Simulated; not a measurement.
Computed with an electronic-structure code (plane waves, PAW, 420 eV cutoff): PBE+U (U_eff = 6 eV on X's open shell), scalar-relativistic, collinear spin, 8×8×8 k-mesh, Gaussian smearing of 0.05 eV. The datasets are the program's generated set soft_2.

A compound XGe has these computed properties.

- Space group: Cmcm (No. 63)
- Conventional cell: a = 4.328 Å, b = 10.898 Å, c = 4.022 Å, α = 90.00°, β = 90.00°, γ = 90.00°
- Volume: 23.71 Å³/atom
- Band gap: zero (metallic)
- Density of states at the Fermi level: 0.59 states/(eV·atom)
- Magnetic state: ferromagnetic (the only order tried)
- Site spin moments: X 7.16 μB
- Spin moment of the cell: 14.77 μB
- Bader charges: X 1.25; Ge -1.25 e
- f electrons (orthogonalised atomic orbitals): X 7.02

Sites: X on 4c, Ge on 4c.

Problem. Which element is X?
A. Gd
B. Sm
C. Eu
D. Dy

Solution. A. X is Gd, so the compound is GdGe.

The cell came from substitution into a structure type; no database entry of this phase was matched, which doesn't show that none exists.

Scalar-relativistic only: spin–orbit splittings of the heavy atoms' levels are missing. The run wasn't fully tested for a lower electronic state. Site moments are of spin, integrated over atomic spheres. The moments were started parallel, and the real magnetic order may be another.

The run behind this (4 atoms in its input, 2 SCF iterations) took 2.7 min of wall time on 2 threads of Arm Neoverse V2, with a peak memory of 2.5 GiB. Launch command: `dft run input.yaml --threads 2 --pin off --max-ram 2662MiB --backend cpu --events-out ev --progress --plain --runs-dir out`. The host was shared with other jobs. The program was a development build.
